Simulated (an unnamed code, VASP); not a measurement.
# Two plane-wave programs on InPd

```
In Pd
1.0
     5.01884    0.00000    0.00000
     0.00000    4.09206    0.00000
     0.00000    0.00000    7.60861
In Pd
4 4
Direct
  0.25000 0.50000 0.18132
  0.75000 0.50000 0.81868
  0.25000 0.00000 0.75927
  0.75000 0.00000 0.24073
  0.25000 0.00000 0.41838
  0.75000 0.00000 0.58162
  0.00000 0.50000 0.50000
  0.50000 0.50000 0.50000
```

The cell was built by a generator and needn't be a form met in nature.

Alike in both runs: task single point; functional PBE; k mesh 4 × 5 × 3; occupations fermi-dirac, width 0.0548 eV; no spin polarisation.

```csv
,VASP,unnamed code
version,VASP 6.6.1,unnamed code
potentials or method,"VASP PAW PBE potentials, release 64 (In_d, Pd)",PAW plane waves
plane-wave cutoff (eV),520,420
valence electrons in the cell,92,124
```

|  | VASP | unnamed code | unnamed code less VASP |
| --- | --- | --- | --- |
| gap on the k mesh at the Fermi level (eV) | none | none | - |
| pressure (GPa) | 23.0 | 23.1 | +0.08 |
| largest component of the traceless stress (GPa) | 9.50 | 9.68 | +0.183 |
| rms of the force components (eV/Å) | 1.132 | 1.132 | +0.0006 |

A gap of «none» marks a metal or a gap that the smearing closes. With one functional, cell and mesh, what is left measures potentials, basis and numerics. The two sets of potentials don't hold the same shells in valence.

Caveats: so large a pressure means that the cell lies far from this level's equilibrium, or that cutoff or potentials fall short (VASP); forces of over 1 eV/Å show positions far from the minimum, so gaps and moduli don't describe the material at rest.
